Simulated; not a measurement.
Relaxed sheet of CaBrCl (a trial structure of the 1T type):

```
Ca Cl Br
1.0
     4.13856    0.00000    0.00000
    -2.06928    3.58409    0.00000
     0.00000    0.00000   32.00000
Ca Cl Br
1 1 1
Direct
  0.00000 0.00000 0.50258
  0.33333 0.66667 0.54561
  0.66667 0.33333 0.45181
```

All numbers below come from an electronic-structure code, DFT PBE+D3(BJ), scalar-relativistic, plane waves, PAW. Cutoff 420 eV; k points 6×6×1 on the computed 3-atom cell (Γ-centred); Gaussian smearing, width 0.02 eV; no spin polarisation. No periodic images along c.

Atoms relax at each strain; stress is positive in compression. Unstrained: gap 5.13 eV, thickness 3.002 Å.

Under strain along x (y held):

| strain (%) | ΔE (meV/cell) | σxx (N/m) | σyy (N/m) | gap | thickness (Å) |
| --- | --- | --- | --- | --- | --- |
| -2 | 4.9 | 0.52 | 0.11 | 4.99 eV | 3.043 |
| +2 | 4.1 | -0.46 | -0.08 | 5.16 eV | 2.961 |
| +5 | ? | ? | ? | ? | ? |

Problem. Fill in the missing row.

Solution. ΔE (meV/cell): 25.7, σxx (N/m): -1.09, σyy (N/m): -0.24, gap: 5.19 eV, thickness (Å): 2.902.

Wall times with 3 atoms in the input, where recorded: PBE+D3(BJ) cell relaxation, 16 s; PBE+D3(BJ) relaxation (3 runs), 50 to 91 s each. They ran on one thread (processor not recorded). This isn't a like-for-like benchmark. The program was a development build.
